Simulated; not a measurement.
# Transmission past a defect: W wire along [110], 5 atoms a period, Au in place of one W

Wanted: the relaxed defect and the transmission past it, beside the channels of the perfect wire.

Program: an electronic-structure code. Level of theory: DFT PBE, plane waves, PAW; relaxation of a wire's period, in the first sound run; inputs show where later runs differ. Results are calculated unless marked as measured.

## 1. Set-up

The cell holds 5 atoms: 5 W. Cell: a = 9.970 Å, b = 9.042 Å, c = 4.483 Å, α = 90.0°, β = 90.0°, γ = 90.0°. Vacuum lies along a and b. The structure's axis is c.

## 2. The relaxed wire

Band widths follow the bond lengths, so the wire is relaxed first. The atoms and the third cell vector are free; the box across stays fixed as vacuum. A Fermi-Dirac smearing is set since the result may be a metal. The pressure printed is a third of the stress's trace over the whole box, vacuum included; only the stress along the axis is relaxed.

The input, input.yaml:

```yaml
crystal:
  lattice:
    - [9.97, 0.0, 0.0]
    - [0.0, 9.042, 0.0]
    - [0.0, 0.0, 4.4830569927]
  atoms:
    - { symbol: W, position: [0.5, 0.376023004, 0.0] }
    - { symbol: W, position: [0.658976931, 0.62392485, 0.0] }
    - { symbol: W, position: [0.341023069, 0.376023004, 0.5] }
    - { symbol: W, position: [0.5, 0.62392485, 0.5] }
    - { symbol: W, position: [0.658976931, 0.376023004, 0.5] }
kpoints:
  mp_grid: { grid: [1, 1, 18] }
scf:
  occupations: { method: fermi_dirac, width: 0.05 }
hamiltonian:
  xc: pbe
relax:
  cell: { fix: [a, b, alpha, beta, gamma] }
  max_steps: 60
```

Started as:

```
$ dft run input.yaml --threads 4 --pin off --max-ram 16384MiB --backend cpu --events-out ev --progress --plain --runs-dir out
```

Numbers of over 12 decimals in the logs are rounded to 6 here.

Output:

```text
Engine: dft, aarch64-unknown-linux-gnu
Pseudopotentials: kind: paw
Pseudopotential: W, paw, valence charge 14, recommended cutoff 420 eV (normal), W.paw
Functional definition: PBE
  parameter kappa = 0.804
  parameter beta = 0.066725
  exchange = pbe_x(kappa = kappa, mu = beta*pi^2/3)
  correlation = pbe_c(beta = beta)
Crystal: 5 atoms, lattice volume = 404.142 Å³
Basis set: ecut = 420 eV, 7905 PW (Γ), exchange–correlation on 144×128×60 points (8 copies of the dense FFT grid, shifted against one another)
Bands: 42, of which v1, the nominal top of the filled ones, is band 35 counted from 1 (34 counted from 0)
Symmetry: 2 space group operations
Space group: Pm (ITA 6), of the structure as read, at distance tolerance 7.4e-5 Å
k-points: 10 of 18
Non-local potential: W, projectors of the file, l = 0: 3, l = 1: 2, l = 2: 2, l = 3: 1
PAW form: soft (Blöchl's): semilocal exchange-correlation on the pseudo side does not see the compensation charge
PAW one-centre angular grid: W, 590 points (default); XC on 64 Gauss nodes
Initial density: superposition of atomic densities (neutral atoms: chi_scale 0, normalization atom), corrected by the library's trained network
Initial wavefunctions: pseudopotential atomic-orbital guess
Functional: x = pbe(κ = 0.804, μ = 0.219515), c = pbe(β = 0.066725)
SCF iter   1: F=—  HF=-51906.077843 eV  |F-HF|=—  |Δ(HF+E_count)|=         —  Δρ=8.72e-3  dr2=4.49e-1  ethr=1.77e-3  ⟨swp⟩=8.5  Hψ=1756  notcnv=0
preconditioner: auto → LDOS  [metal: Δε(μ)=0.020 eV  Ē_g=2.654 eV  σ=0.050 eV  W_gap=0.10  n_scr=64 (ndim 8)  ℏωp=10.1 eV  f_vac=0.547  D(μ)=14.55/eV (n_scr^D=112)  β→1.0]
SCF iter   2: F=—  HF=-51906.048560 eV  |F-HF|=—  |Δ(HF+E_count)|=   2.93e-2  Δρ=4.38e-3  dr2=1.56e-1  ethr=6.41e-4  ⟨swp⟩=2.1  Hψ=721  notcnv=0
SCF iter   3: F=—  HF=-51906.038111 eV  |F-HF|=—  |Δ(HF+E_count)|=   1.04e-2  Δρ=1.87e-3  dr2=3.38e-2  ethr=2.22e-4  ⟨swp⟩=2.0  Hψ=640  notcnv=0
SCF iter   4: F=—  HF=-51906.036254 eV  |F-HF|=—  |Δ(HF+E_count)|=   1.86e-3  Δρ=9.69e-4  dr2=1.09e-2  ethr=4.82e-5  ⟨swp⟩=2.0  Hψ=535  notcnv=0
SCF iter   5: F=—  HF=-51906.035631 eV  |F-HF|=—  |Δ(HF+E_count)|=   6.23e-4  Δρ=3.92e-4  dr2=2.23e-3  ethr=1.55e-5  ⟨swp⟩=1.0  Hψ=420  notcnv=0
SCF iter   6: F=—  HF=-51906.035606 eV  |F-HF|=—  |Δ(HF+E_count)|=   2.42e-5  Δρ=1.78e-4  dr2=5.76e-4  ethr=3.19e-6  ⟨swp⟩=2.0  Hψ=431  notcnv=0
SCF iter   7: F=—  HF=-51906.035587 eV  |F-HF|=—  |Δ(HF+E_count)|=   1.95e-5  Δρ=7.28e-5  dr2=8.15e-5  ethr=8.23e-7  ⟨swp⟩=1.8  Hψ=468  notcnv=0
SCF iter   8: F=—  HF=-51906.035704 eV  |F-HF|=—  |Δ(HF+E_count)|=   1.17e-4  Δρ=3.62e-5  dr2=1.61e-5  ethr=1.16e-7  ⟨swp⟩=2.0  Hψ=557  notcnv=0
SCF iter   9: F=—  HF=-51906.035704 eV  |F-HF|=—  |Δ(HF+E_count)|=   3.70e-7  Δρ=1.47e-5  dr2=2.21e-6  ethr=2.30e-8  ⟨swp⟩=2.0  Hψ=494  notcnv=0
SCF iter  10: F=—  HF=-51906.035704 eV  |F-HF|=—  |Δ(HF+E_count)|=   2.64e-7  Δρ=6.57e-6  dr2=4.53e-7  ethr=3.15e-9  ⟨swp⟩=2.0  Hψ=566  notcnv=0
SCF iter  11: F=-51906.035704 eV  HF=-51906.035704 eV  |F-HF|=4.21e-8  |Δ(HF+E_count)|=   8.72e-8  Δρ=2.77e-6  dr2=7.51e-8  ethr=1.43e-10  ⟨swp⟩=5.8  Hψ=1570  notcnv=0
SCF 1 converged in 11 iterations: F = -51906.035704 eV  dr2 = 7.51e-8
  greatest PAW one-centre occupation: 1.000 electrons in one spin orbital (limit 2), on the W atom at site 0 (counted from 0), in its partial waves of l = 0
relax step   1: F+E_penalty+E_count = -51906.03570440 eV  Δ(F+E_penalty+E_count) = +0.000e0 eV  max|allowed force component| = 4.327e0 eV/Å  Δτ_max = 0.0000 Å  P = -7.816 GPa  Ω = 404.142 Å³  fix = [a, b, alpha, beta, gamma]  reactions: a -7.045, b -6.532 GPa; gamma +1.060 GPa/rad  (11 SCF iters, dr2 threshold 1.00e-7 eV, accepted)
Crystal: 5 atoms, lattice volume = 396.157 Å³
Basis set: ecut = 420 eV, 7765 PW (Γ), exchange–correlation on 144×128×60 points (8 copies of the dense FFT grid, shifted against one another)
Initial density: handed on by an earlier stage of this run
Initial wavefunctions: those handed on with the density
SCF iter   1: F=—  HF=-51909.444981 eV  |F-HF|=—  |Δ(HF+E_count)|=         —  Δρ=2.06e-2  dr2=3.87e0  ethr=3.10e-3  ⟨swp⟩=10.7  Hψ=2131  notcnv=0
preconditioner: auto → LDOS  [metal: Δε(μ)=0.072 eV  Ē_g=3.534 eV  σ=0.050 eV  W_gap=0.34  n_scr=64 (ndim 8)  ℏωp=10.2 eV  f_vac=0.585  D(μ)=8.56/eV (n_scr^D=48)  β→1.0]
SCF iter   2: F=—  HF=-51909.817704 eV  |F-HF|=—  |Δ(HF+E_count)|=   3.73e-1  Δρ=2.18e-2  dr2=6.75e0  ethr=3.10e-3  ⟨swp⟩=4.5  Hψ=1125  notcnv=0
SCF iter   3: F=—  HF=-51908.955942 eV  |F-HF|=—  |Δ(HF+E_count)|=   8.62e-1  Δρ=4.65e-3  dr2=2.48e-1  ethr=3.10e-3  ⟨swp⟩=3.0  Hψ=739  notcnv=0
SCF iter   4: F=—  HF=-51908.935660 eV  |F-HF|=—  |Δ(HF+E_count)|=   2.03e-2  Δρ=1.40e-3  dr2=1.19e-2  ethr=3.54e-4  ⟨swp⟩=2.4  Hψ=690  notcnv=0
SCF iter   5: F=—  HF=-51908.935236 eV  |F-HF|=—  |Δ(HF+E_count)|=   4.24e-4  Δρ=7.84e-4  dr2=1.13e-2  ethr=1.69e-5  ⟨swp⟩=2.3  Hψ=740  notcnv=0
SCF iter   6: F=—  HF=-51908.935033 eV  |F-HF|=—  |Δ(HF+E_count)|=   2.03e-4  Δρ=4.00e-4  dr2=2.75e-3  ethr=1.61e-5  ⟨swp⟩=1.0  Hψ=420  notcnv=0
SCF iter   7: F=—  HF=-51908.934915 eV  |F-HF|=—  |Δ(HF+E_count)|=   1.18e-4  Δρ=1.98e-4  dr2=7.94e-4  ethr=3.93e-6  ⟨swp⟩=1.7  Hψ=427  notcnv=0
SCF iter   8: F=—  HF=-51908.934880 eV  |F-HF|=—  |Δ(HF+E_count)|=   3.44e-5  Δρ=7.00e-5  dr2=8.29e-5  ethr=1.13e-6  ⟨swp⟩=1.4  Hψ=431  notcnv=0
SCF iter   9: F=—  HF=-51908.934994 eV  |F-HF|=—  |Δ(HF+E_count)|=   1.14e-4  Δρ=2.20e-5  dr2=4.56e-6  ethr=1.18e-7  ⟨swp⟩=2.0  Hψ=552  notcnv=0
SCF iter  10: F=—  HF=-51908.934995 eV  |F-HF|=—  |Δ(HF+E_count)|=   9.38e-7  Δρ=9.41e-6  dr2=8.78e-7  ethr=6.51e-9  ⟨swp⟩=2.0  Hψ=578  notcnv=0
SCF iter  11: F=-51908.934995 eV  HF=-51908.934995 eV  |F-HF|=6.88e-8  |Δ(HF+E_count)|=   6.75e-8  Δρ=3.56e-6  dr2=1.34e-7  ethr=7.14e-10  ⟨swp⟩=5.0  Hψ=1473  notcnv=0
SCF 2 converged in 11 iterations: F = -51908.934995 eV  dr2 = 1.34e-7
  greatest PAW one-centre occupation: 1.000 electrons in one spin orbital (limit 2), on the W atom at site 1 (counted from 0), in its partial waves of l = 0
relax step   2: F+E_penalty+E_count = -51908.93499513 eV  Δ(F+E_penalty+E_count) = -2.899e0 eV  max|allowed force component| = 1.640e0 eV/Å  Δτ_max = 0.1997 Å  P = -1.359 GPa  Ω = 396.157 Å³  energy of the carried Pulay correction = +5.138e-4 eV  fix = [a, b, alpha, beta, gamma]  reactions: a -0.887, b -1.005 GPa; gamma +0.449 GPa/rad  (11 SCF iters, dr2 threshold 5.00e-7 eV, accepted)
Crystal: 5 atoms, lattice volume = 380.856 Å³
Basis set: ecut = 420 eV, 7409 PW (Γ), exchange–correlation on 144×128×60 points (8 copies of the dense FFT grid, shifted against one another)
[...]
relax step  22: F+E_penalty+E_count = -51909.63850430 eV  Δ(F+E_penalty+E_count) = +5.674e-3 eV  max|allowed force component| = 3.703e-1 eV/Å  Δτ_max = 0.1342 Å  P = -0.463 GPa  Ω = 380.822 Å³  energy of the carried Pulay correction = +1.550e-3 eV  fix = [a, b, alpha, beta, gamma]  (10 SCF iters, dr2 threshold 1.65e-7 eV, rejected (line search))
relax step  23: F+E_penalty+E_count = -51909.64427369 eV  Δ(F+E_penalty+E_count) = -9.529e-5 eV  max|allowed force component| = 1.271e-1 eV/Å  Δτ_max = 0.0671 Å  P = +0.010 GPa  Ω = 381.157 Å³  energy of the carried Pulay correction = +1.527e-3 eV  fix = [a, b, alpha, beta, gamma]  reactions: a -0.086, b +0.054 GPa; gamma +0.035 GPa/rad  (14 SCF iters, accepted)
relax step  24: F+E_penalty+E_count = -51909.64532992 eV  Δ(F+E_penalty+E_count) = -1.056e-3 eV  max|allowed force component| = 3.351e-2 eV/Å  Δτ_max = 0.0062 Å  P = -0.018 GPa  Ω = 381.357 Å³  energy of the carried Pulay correction = +1.513e-3 eV  fix = [a, b, alpha, beta, gamma]  reactions: a -0.026, b -0.047 GPa; gamma +0.037 GPa/rad  (6 SCF iters, dr2 threshold 5.00e-7 eV, accepted)
relax step  25: F+E_penalty+E_count = -51909.64563606 eV  Δ(F+E_penalty+E_count) = -3.061e-4 eV  max|allowed force component| = 2.952e-2 eV/Å  Δτ_max = 0.0304 Å  P = -0.002 GPa  Ω = 381.574 Å³  energy of the carried Pulay correction = +1.498e-3 eV  fix = [a, b, alpha, beta, gamma]  reactions: a +0.032, b -0.068 GPa; gamma +0.019 GPa/rad  (9 SCF iters, dr2 threshold 7.02e-8 eV, accepted)
relax step  26: F+E_penalty+E_count = -51909.64560415 eV  Δ(F+E_penalty+E_count) = +3.191e-5 eV  max|allowed force component| = 7.522e-2 eV/Å  Δτ_max = 0.0422 Å  P = -0.096 GPa  Ω = 381.833 Å³  energy of the carried Pulay correction = +1.480e-3 eV  fix = [a, b, alpha, beta, gamma]  (9 SCF iters, dr2 threshold 5.45e-8 eV, rejected (line search))
relax step  27: F+E_penalty+E_count = -51909.64580209 eV  Δ(F+E_penalty+E_count) = -1.660e-4 eV  max|allowed force component| = 9.540e-3 eV/Å  Δτ_max = 0.0190 Å  P = -0.019 GPa  Ω = 381.769 Å³  energy of the carried Pulay correction = +1.484e-3 eV  fix = [a, b, alpha, beta, gamma]  reactions: a +0.033, b -0.077 GPa; gamma +0.024 GPa/rad  (13 SCF iters, accepted)
relax step  28: F+E_penalty+E_count = -51909.64584267 eV  Δ(F+E_penalty+E_count) = -4.058e-5 eV  max|allowed force component| = 8.332e-3 eV/Å  Δτ_max = 0.0133 Å  P = -0.027 GPa  Ω = 381.775 Å³  energy of the carried Pulay correction = +1.484e-3 eV  fix = [a, b, alpha, beta, gamma]  reactions: a +0.024, b -0.082 GPa; gamma +0.020 GPa/rad  (12 SCF iters, accepted)
relax step  29: F+E_penalty+E_count = -51909.64586915 eV  Δ(F+E_penalty+E_count) = -2.648e-5 eV  max|allowed force component| = 6.327e-3 eV/Å  Δτ_max = 0.0108 Å  P = -0.019 GPa  Ω = 381.693 Å³  energy of the carried Pulay correction = +1.490e-3 eV  fix = [a, b, alpha, beta, gamma]  reactions: a +0.030, b -0.077 GPa; gamma +0.016 GPa/rad  (12 SCF iters, accepted)
Initial wavefunctions: pseudopotential atomic-orbital guess (no wavefunctions were taken with the density)
iter 1 solved again at ethr=1.19e-6 eV; its pass at ethr=3.10e-3 eV (dr2=8.36e-4 eV) is discarded
SCF iter   1: F=—  HF=-51909.644175 eV  |F-HF|=—  |Δ(HF+E_count)|=         —  Δρ=7.70e-5  dr2=3.10e-6  ethr=1.19e-6  ⟨swp⟩=4.2  Hψ=2997  notcnv=0
eigensolver tolerance schedule: the retry pair's looser diagonalisation over-reported the residual by 269.09 of it (diagonalisation noise at 0.12 of the residual, at the tolerance the schedule requests for it); recorded, not acted on — ethr = c·dr2/N_el stays at c = 1.0e-1
preconditioner: auto → LDOS  [metal: Δε(μ)=0.040 eV  Ē_g=3.561 eV  σ=0.050 eV  W_gap=0.20  n_scr=56 (ndim 8)  ℏωp=10.4 eV  f_vac=0.578  D(μ)=7.80/eV (n_scr^D=44)  β→1.0]
SCF iter   2: F=—  HF=-51909.644315 eV  |F-HF|=—  |Δ(HF+E_count)|=   1.40e-4  Δρ=9.21e-6  dr2=2.92e-7  ethr=4.42e-9  ⟨swp⟩=2.7  Hψ=870  notcnv=0
SCF iter   3: F=—  HF=-51909.644315 eV  |F-HF|=—  |Δ(HF+E_count)|=   6.30e-8  Δρ=4.16e-6  dr2=1.75e-7  ethr=4.17e-10  ⟨swp⟩=2.7  Hψ=816  notcnv=0
SCF iter   4: F=—  HF=-51909.644315 eV  |F-HF|=—  |Δ(HF+E_count)|=   3.51e-8  Δρ=1.28e-6  dr2=6.29e-9  ethr=2.50e-10  ⟨swp⟩=2.0  Hψ=573  notcnv=0
SCF iter   5: F=—  HF=-51909.644315 eV  |F-HF|=—  |Δ(HF+E_count)|=   2.60e-9  Δρ=2.83e-7  dr2=3.68e-10  ethr=8.98e-12  ⟨swp⟩=3.1  Hψ=906  notcnv=0
SCF iter   6: F=—  HF=-51909.644315 eV  |F-HF|=—  |Δ(HF+E_count)|=  4.37e-11  Δρ=9.63e-8  dr2=7.67e-11  ethr=1.00e-12  ⟨swp⟩=6.2  Hψ=1770  notcnv=0
SCF iter   7: F=-51909.644315 eV  HF=-51909.644315 eV  |F-HF|=0.00e0  |Δ(HF+E_count)|=  1.46e-11  Δρ=2.51e-8  dr2=7.35e-12  ethr=1.00e-12  ⟨swp⟩=5.0  Hψ=1476  notcnv=0
SCF 30 converged in 7 iterations: F = -51909.644315 eV  dr2 = 7.35e-12
relax step  30: F+E_penalty+E_count = -51909.64431478 eV  Δ(F+E_penalty+E_count) = +1.554e-3 eV  max|allowed force component| = 6.369e-3 eV/Å  Δτ_max = 0.0000 Å  P = -0.018 GPa  Ω = 381.693 Å³  fix = [a, b, alpha, beta, gamma]  reactions: a +0.033, b -0.075 GPa; gamma +0.016 GPa/rad  stress off target by 1.15e-2 GPa on what of the cell is left free  SCF on the basis re-selected at this cell (its energy is not comparable with the rows above)  (7 SCF iters)
basis re-selected at this cell: Δ(F+E_penalty+E_count) = +1.554e-3 eV, ΔP = +0.001 GPa vs the last step (what re-selecting the basis moved, of the pressure what is left beyond the Pulay correction that the steps carried, after the strain that the cell walked since its last selection, with what the two solves' SCF thresholds leave and, on support functions, any second-order correction that the steps lacked; it is no m [...]
SCF converged after 7 iterations
Free energy (F): -51909.644315 eV
Harris-Foulkes:  -51909.644315 eV  (|F-HF|=0.00e0)
Internal energy: -51909.581066 eV  (E = F + TS)
E sigma→0 (E₀):  -51909.612690 eV
Entropy (-TS):   -0.063249 eV (-12.650 meV/atom)
Fermi energy:    1.725263 eV
--- Per-component energies (eV) ---
  E_band       = -1833.819097
  E_kinetic    = 2235.642484
  E_local      = -19960.814946  (includes V_loc(G=0)·N_el)
  E_nonlocal   = 22.692460
  E_hartree    = 8834.987335
  E_xc         = -1319.390434
  E_vxc        = -1173.657180  (∫ρ·V_xc dr)
  E_paw        = -42815.938429  (= ΣΔE_a)
  E_vpaw       = -627.656291  (= ΣTr[D̂ρ^β])
  E_aug_tail   = -0.000300  (compensation charges beyond the density's cutoff)
  E_ewald      = 1093.240766
  E_smearing   = -0.063249  (= −TS)
  E_closure    = 0.000000  (closes the sum)
  Σ components = -51909.644315   (vs F -51909.644315, Δ=0.00e0)
--- Forces (eV/Å), atoms counted from 1 ---
  atom   1  W     -0.00100164     0.00038233     0.00000000
  atom   2  W      0.00361210     0.00219616     0.00000000
  atom   3  W      0.00579656     0.00190953     0.00000000
  atom   4  W     -0.00636898    -0.00266202     0.00000000
  atom   5  W     -0.00203635    -0.00182891     0.00000000
  max |Σ_I F_I| component: 2.91e-6 eV/Å
--- Stress (GPa, compression-positive) ---
        0.032786      -0.015732       0.000000
       -0.015732      -0.075329       0.000000
        0.000000       0.000000      -0.011456
  P = ⅓ Tr σ = -0.0180 GPa (-0.180 kbar)
--- Relaxed structure (29 steps of the walk, 24 accepted, 1 SCFs on fresh bases) ---
  F+E_penalty+E_count = -51909.64431478 eV   max|allowed force component| = 6.369e-3 eV/Å   (the final SCF, on the basis selected at the relaxed cell)
  cell:  # Å, volume = 381.6928 Å³
    - [9.97, 0, 0.0]
    - [0, 9.042, 0.0]
    - [0.0, 0.0, 4.234034]
  atoms:
    - { symbol: W, position: [0.450003, 0.419409, 0.0] }
    - { symbol: W, position: [0.689474, 0.482532, 0.0] }
    - { symbol: W, position: [0.349678, 0.517040, 0.5] }
    - { symbol: W, position: [0.578456, 0.611021, 0.5] }
    - { symbol: W, position: [0.591366, 0.345917, 0.5] }
```

Run time: 2 min. Hardware: 4 threads of Arm Neoverse V1, shared host; peak memory 0.78 GiB; 7.9 min of CPU time.

Step by step (22 of 30):

```tsv
step	energy less that of the first step (eV)	largest force component (eV/Å)	pressure (GPa)	volume (Å³)
1	0.0000	4.3273	-7.82	404.14
2	-2.8993	1.6405	-1.36	396.16
4	-3.3763	1.4813	1.46	374.26
5	-3.5448	0.3459	0.02	381.81
7	-3.5540	0.0615	0.16	382.45
8	-3.5543	0.0660	0.17	382.56
9	-3.5549	0.1042	0.06	382.45
11	-3.5661	0.0265	0.05	382.52
12	-3.5671	0.1543	-0.17	382.55
13	-3.5822	0.0506	0.01	382.23
15	-3.5885	0.0615	0.01	382.30
16	-3.5919	0.2465	-0.23	382.02
18	-3.5969	0.1128	-0.12	381.93
19	-3.6011	0.0598	-0.06	382.00
20	-3.6039	0.1869	-0.25	381.98
22	-3.6028	0.3703	-0.46	380.82
23	-3.6086	0.1271	0.01	381.16
24	-3.6096	0.0335	-0.02	381.36
26	-3.6099	0.0752	-0.10	381.83
27	-3.6101	0.0095	-0.02	381.77
29	-3.6102	0.0063	-0.02	381.69
30*	-3.6086	0.0064	-0.02	381.69
```

Relaxation steps marked * repeat the geometry before them on a plane-wave basis chosen anew for their cell, so energy and pressure can jump there. Other such steps can lie between the rows shown. Relaxation steps 4, 14, 17, 22, 26 were tried and not accepted.

Forces are held to the 2 operations that the run works with; a distortion that breaks them can't arise in this run.

```tsv
cell as run	before	after	change
c (Å)	4.483	4.234	-5.6 %
```

The atoms that moved most (Å, along periodic axes as changes of fractional coordinates times the final cell, across vacuum about the mean position):

```tsv
atom	dx	dy	dz	length
W2	0.304	-1.278	0.000	1.314
W3	0.086	1.275	0.000	1.278
W4	0.782	-0.117	0.000	0.791
W5	-0.674	-0.272	0.000	0.727
W1	-0.498	0.392	0.000	0.634
```

Final coordinates:

```xyz
5
Lattice="9.9700 0.0000 0.0000 0.0000 9.0420 0.0000 0.0000 0.0000 4.2340" Properties=species:S:1:pos:R:3
W     4.4865    3.7923    0.0000
W     6.8741    4.3631    0.0000
W     3.4863    4.6751    2.1170
W     5.7672    5.5249    2.1170
W     5.8959    3.1278    2.1170
```

This step gave:

| Item | Value |
| --- | --- |
| energy at zero smearing | -51909.6127 eV |
| cell length along the wire | 4.234 Å |

The cell's length comes to 4.234 Å with spin left out.

[end of part 1 of 4]

[Logs are printed without paths, hosts, clocks, repeated set-up lines and the standing remarks that a program may print on its own settings, such as how far it seeks lower states.]

[Hosts, paths, dates, database ids (printed as entryN), source tags and the programs' standing remarks are cut or masked in the printed files.]
